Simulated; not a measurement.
# Is this Ti₂SiTe₂ structure a true minimum?

It was reached by relaxing an invented guess, and it needn't be the stable form of this composition.

Method: DFT PBE, scalar-relativistic, plane waves, PAW. Cutoff 420 eV; k points 12×12×12 on the computed 5-atom cell (Γ-centred); Gaussian smearing, width 0.10 eV; no spin polarisation.

The cell below (5 atoms, space group R-3m (No. 166)) is relaxed within its symmetry.

```cif
data_structure
_symmetry_space_group_name_H-M 'P 1'
_symmetry_Int_Tables_number 1
_cell_length_a 10.0586
_cell_length_b 10.0586
_cell_length_c 10.0586
_cell_angle_alpha 21.056
_cell_angle_beta 21.056
_cell_angle_gamma 21.056
_cell_volume 115.05
loop_
_atom_site_label
_atom_site_type_symbol
_atom_site_fract_x
_atom_site_fract_y
_atom_site_fract_z
_atom_site_occupancy
Ti1 Ti 0.38227 0.38227 0.38227 1
Ti2 Ti 0.61773 0.61773 0.61773 1
Si1 Si 0.00000 0.00000 0.00000 1
Te1 Te 0.77578 0.77578 0.77578 1
Te2 Te 0.22422 0.22422 0.22422 1
```

For the test a repeat of it with 10 atoms (edges 3.68, 6.37, 10.06 Å) was strained at random (σ = 1.5 % a component), the atoms were moved at random (σ = 0.15 Å), and all was relaxed again on a coarse 6×4×6 mesh (in the run’s order of axes) with 0.20 eV smearing, with no symmetry imposed.

No dispersion correction is applied, so the spacing and binding between layers, chains or molecules are poorly described. These runs have no spin–orbit coupling, which can matter for Te.

**Question.** What happens?

**Answer.** It returns, within 1 meV/atom of the unmoved cell on that mesh and with the same symmetry when read at 0.1 Å (P-1 at 0.01 Å, so small strains and shifts remain). So it is stable against the distortions that fit this cell and that this random move excites. Modes that don't fit the cell aren't tested.

Wall times, where recorded: PBE single point (10 atoms), 20 s; PBE cell relaxation (2 runs, 5 to 10 atoms), 2.1 to 7 min each. They ran on one thread of Intel Xeon 6975P-C (Granite Rapids). Launch command: `dft run input.yaml --threads 1 --pin off --max-ram 2560MiB --backend cpu --events-out ev --progress --plain --runs-dir out`. The times give a sense of scale, and aren't a controlled comparison. The hosts were shared with other jobs. The program was a development build.
